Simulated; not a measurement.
Level of theory: DFT PBE, scalar-relativistic, plane waves, PAW. Settings: cutoff 420 eV, Γ-centred meshes spaced at most about 0.3 Å⁻¹, and about 0.25 Å⁻¹ or finer for metals (2π included), Gaussian smearing. No spin polarisation in the final relaxations.

These are static total energies at zero pressure. All come from trial cells, and lower structures may exist.

**Question.** These unrelaxed guesses for CdH3 are each relaxed within their symmetry. Order them by the energy at which they end, lowest first.
1.

```xyz
4
Lattice="3.4748 0.0000 0.0000 -1.7374 3.0093 0.0000 0.0000 0.0000 4.6166" Properties=species:S:1:pos:R:3 pbc="T T T"
Cd    0.0000    0.0000    0.0000
H     1.4469    0.0000    2.3083
H    -0.7235    1.2531    2.3083
H     1.0140    1.7562    2.3083
```

2.

```xyz
4
Lattice="0.0000 2.9589 2.9589 2.9589 0.0000 2.9589 2.9589 2.9589 0.0000" Properties=species:S:1:pos:R:3 pbc="T T T"
Cd    0.0000    0.0000    0.0000
H     4.4383    4.4383    4.4383
H     2.9589    2.9589    2.9589
H     1.4794    1.4794    1.4794
```

**Answer.** 1 (ends in P6/mmm, 0 meV/atom), 2 (ends in Fm-3m, BiF3 (D0_3) type, 276 meV/atom). Even the lowest end lies +0.68 eV/atom against the elements.

No dispersion correction is applied, so the spacing and binding between layers, chains or molecules are poorly described (P6/mmm), and this can change margins and order among such cells. With hydrogen, zero-point motion can shift such differences by 10 meV/atom or more. A magnetic state wasn't ruled out in cells without spin, among them P6/mmm, Fm-3m. Cells relaxed within their symmetry can be saddle points. Some structure types and database cells were kept out of the candidates from the start, so a known form may be missing.

Cost: of two of the runs behind this (PBE cell relaxation; inputs of 4 atoms), the shorter needed 5.2 s of wall time and the longer 25 s, on one thread of Intel Xeon Platinum 8559C (Emerald Rapids). Launch command: `dft run input.yaml --threads 1 --pin off --max-ram 2560MiB --backend cpu --events-out ev --progress --plain --runs-dir out`. The hosts were shared with other jobs. The program was a development build.
